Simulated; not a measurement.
Theory: DFT PBE, scalar-relativistic, plane waves, PAW. Settings: cutoff 420 eV, Γ-centred meshes spaced at most about 0.3 Å⁻¹, and about 0.25 Å⁻¹ or finer for metals (2π included), Gaussian smearing. No spin polarisation in the final relaxations.

Temperature and zero-point effects are left out.

Two relaxed structures of SiTe5:

A.

```
CELL_PARAMETERS angstrom
7.10697 0.00000 0.00000
-3.55349 6.15482 0.00000
0.00000 0.00000 4.02879
ATOMIC_POSITIONS crystal
Si 0.00000 0.00000 0.50000
Te 0.66667 0.33333 0.50000
Te 0.28959 0.00000 0.00000
Te 0.71041 0.71041 0.00000
Te 0.00000 0.28959 0.00000
Te 0.33333 0.66667 0.50000
```

B.

```
CELL_PARAMETERS angstrom
0.00000 4.44972 4.44972
4.44972 0.00000 4.44972
4.44972 4.44972 0.00000
ATOMIC_POSITIONS crystal
Si 0.00000 0.00000 0.00000
Te 0.37543 0.37543 0.87370
Te 0.37543 0.87370 0.37543
Te 0.87370 0.37543 0.37543
Te 0.37543 0.37543 0.37543
Te 0.75000 0.75000 0.75000
```

**Question.** Which would you expect to be lower, and how large is the difference?

**Answer.** A is lower, by 0.49 eV/atom. A has space group P-62m (No. 189), 29.4 Å³/atom and no gap on its mesh; B has space group F-43m (No. 216), 29.4 Å³/atom and no gap. Counting Te atoms around Si (those within 1.25 times the shortest such distance or 1.15 times the sum of covalent radii, 1.27 where that leaves under three; the shortest distance is added where it exceeds 1.18 times the sum of covalent radii), A has Si 6 and B has Si 16 from 3.7 Å. Even the lower one lies +0.28 eV/atom against the reference forms of the elements (uncorrected), so neither is stable at this level. In A, Si has 6 Te at 2.88 Å; Te on a site of symmetry -6 has 6 Te at 3.24 Å; around Te on a site of symmetry m2m lie 2 Si at 2.88 Å, 4 Te at 3.24 Å and 2 Te at 3.56 Å. In B, Si has 16 Te at 3.69–3.85 Å (long against covalent radii, as for large ions); Te on a site of symmetry 3m has 6 Te at 3.14–3.16 Å, 3 Te at 3.69 Å and 3 Si at 3.69 Å; around Te on a site of symmetry -43m lie 12 Te at 3.69 Å and 4 Si at 3.85 Å. Both come from invented guesses. A third cell relaxed alike, in P-6m2, lies 36 meV/atom below the lower of the two.

These runs have no spin–orbit coupling, which can matter for Te. Cells relaxed within their symmetry can be saddle points.

Run times: 3 of the runs behind this (PBE cell relaxation; inputs of 6 atoms) took 2 to 3.2 min of wall time each, on one thread of Arm Neoverse V2. Launch command: `dft run input.yaml --threads 1 --pin off --max-ram 2560MiB --backend cpu --events-out ev --progress --plain --runs-dir out`. The hosts were shared, and the program was a development build.
